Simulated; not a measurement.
Level of theory: DFT PBE, scalar-relativistic, plane waves, PAW. All cells share a 420 eV cutoff and Γ-centred k meshes spaced at most about 0.3 Å⁻¹ (about 0.25 or finer for metals, 2π included). No spin polarisation.

These are static total energies at zero pressure.

Two forms of W2Br3 were relaxed alike.

A.

```
CELL_PARAMETERS angstrom
4.21932 2.43602 3.66774
-4.21932 2.43602 3.66774
0.00000 -4.87205 3.66774
ATOMIC_POSITIONS crystal
W 0.89923 0.89923 0.89923
W 0.10077 0.10077 0.10077
Br 0.00000 0.50000 0.00000
Br 0.00000 0.00000 0.50000
Br 0.50000 0.00000 0.00000
```

B.

```
CELL_PARAMETERS angstrom
3.14448 0.00000 0.00000
0.00000 12.86969 0.00000
0.00000 0.00000 6.51263
ATOMIC_POSITIONS crystal
W 0.50000 0.70571 0.42783
W 0.50000 0.18396 0.13636
W 0.50000 0.81603 0.13636
W 0.50000 0.29429 0.42783
Br 0.50000 0.62503 0.06427
Br 0.50000 0.17019 0.71529
Br 0.50000 0.50000 0.55004
Br 0.50000 0.00000 0.26238
Br 0.50000 0.82981 0.71529
Br 0.50000 0.37497 0.06427
```

Question: Which would you expect to be lower, and how large is the difference?

Answer: B is lower, by 76 meV/atom. A has space group R-3m (No. 166), 45.2 Å³/atom and no gap on its mesh; B has space group Pmm2 (No. 25), 26.4 Å³/atom and no gap. Counting Br atoms around W (those within 1.25 times the shortest such distance or 1.15 times the sum of covalent radii, 1.27 where that leaves under three; a plus sign parts nearer from farther groups; a slash parts the counts of unlike sites), A has W 3 and B has W 2+1/3. The denser one is the lower, and pressure would at first widen the difference. Even the lower one lies +0.57 eV/atom against the reference forms of the elements (uncorrected), so neither is stable at this level. Origin: A, invented; B, invented, then shaken at random and relaxed again. Shaken at random and relaxed again, A falls into a cell with space group C2 (No. 5), 0.47 eV/atom lower and the lowest form computed, so it is a saddle point or a shallow minimum.

Spin–orbit coupling, which can matter for W, is left out. In R-3m an odd number of electrons in the primitive cell allows no gap without spin; a larger cell or a magnetic state could open one. A magnetic state wasn't ruled out in cells without spin, among them R-3m. Cells without such a test can be saddle points. Some structure types and database cells were kept out of the candidates from the start, so a known form may be missing.
